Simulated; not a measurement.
The calculation used DFT PBE, scalar-relativistic, plane waves, PAW. All cells share a 420 eV cutoff and Γ-centred k meshes spaced at most about 0.3 Å⁻¹ (2π included). No spin polarisation in the final relaxations.

All energies are static (0 K, no zero-point motion). All come from trial cells, and lower structures may exist.

Problem. Which of these relaxed structures of SnSe is the lowest in energy?
A.

```cif
data_structure
_symmetry_space_group_name_H-M 'I4/mcm'
_symmetry_Int_Tables_number 140
_cell_length_a 10.8656
_cell_length_b 10.8656
_cell_length_c 6.1213
_cell_angle_alpha 90.000
_cell_angle_beta 90.000
_cell_angle_gamma 90.000
_cell_volume 722.69
loop_
_atom_site_label
_atom_site_type_symbol
_atom_site_symmetry_multiplicity
_atom_site_Wyckoff_symbol
_atom_site_fract_x
_atom_site_fract_y
_atom_site_fract_z
_atom_site_occupancy
Sn1 Sn 8 h 0.87602 0.37602 0.50000 1
Se1 Se 8 h 0.13134 0.36866 0.50000 1
```

B.

```cif
data_structure
_symmetry_space_group_name_H-M 'P1'
_symmetry_Int_Tables_number 1
_cell_length_a 6.1627
_cell_length_b 7.1389
_cell_length_c 7.1539
_cell_angle_alpha 79.792
_cell_angle_beta 64.726
_cell_angle_gamma 64.708
_cell_volume 257.32
loop_
_atom_site_label
_atom_site_type_symbol
_atom_site_symmetry_multiplicity
_atom_site_Wyckoff_symbol
_atom_site_fract_x
_atom_site_fract_y
_atom_site_fract_z
_atom_site_occupancy
Sn1 Sn 1 a 0.31354 0.77443 0.63429 1
Sn2 Sn 1 a 0.71893 0.22551 0.36571 1
Sn3 Sn 1 a 0.08499 0.63382 0.22759 1
Sn4 Sn 1 a 0.94678 0.36616 0.77234 1
Se1 Se 1 a 0.55224 0.63263 0.23034 1
Se2 Se 1 a 0.41580 0.36743 0.76975 1
Se3 Se 1 a 0.78268 0.77083 0.63546 1
Se4 Se 1 a 0.18504 0.22919 0.36452 1
```

Solution. B. It has space group P1 (No. 1); the next, A, with space group I4/mcm (No. 140), lies 39 meV/atom higher. Counting Se atoms around Sn (those within 1.25 times the shortest such distance or 1.15 times the sum of covalent radii; a plus sign parts nearer from farther groups), the lowest has Sn 3+2 and the next has Sn 2+2.

Weakly bound directions are ill-defined at this level, which has no dispersion term (P1, I4/mcm), and this can change margins and order among such cells. Cells relaxed within their symmetry can be saddle points. The P1 cell of SnSe came from shaking the I4/mcm one. The part of the Crystallography Open Database at hand lists SnSe in space groups No. 62, 63, 225; no cell shown has one of them. Some candidate types were left out of the draw beforehand, so a known form may be missing.

Run times: of two of the runs behind this (PBE cell relaxation; inputs of 8 atoms), the shorter took 35 s of wall time and the longer 2 min, on 4 threads of Intel Xeon Platinum 8259CL (Skylake/Cascade Lake). Launch command: `dft run input.yaml --threads 4 --pin off --max-ram 8192MiB --backend cpu --events-out ev --progress --plain --runs-dir out`. The hosts were shared, and the program was a development build.
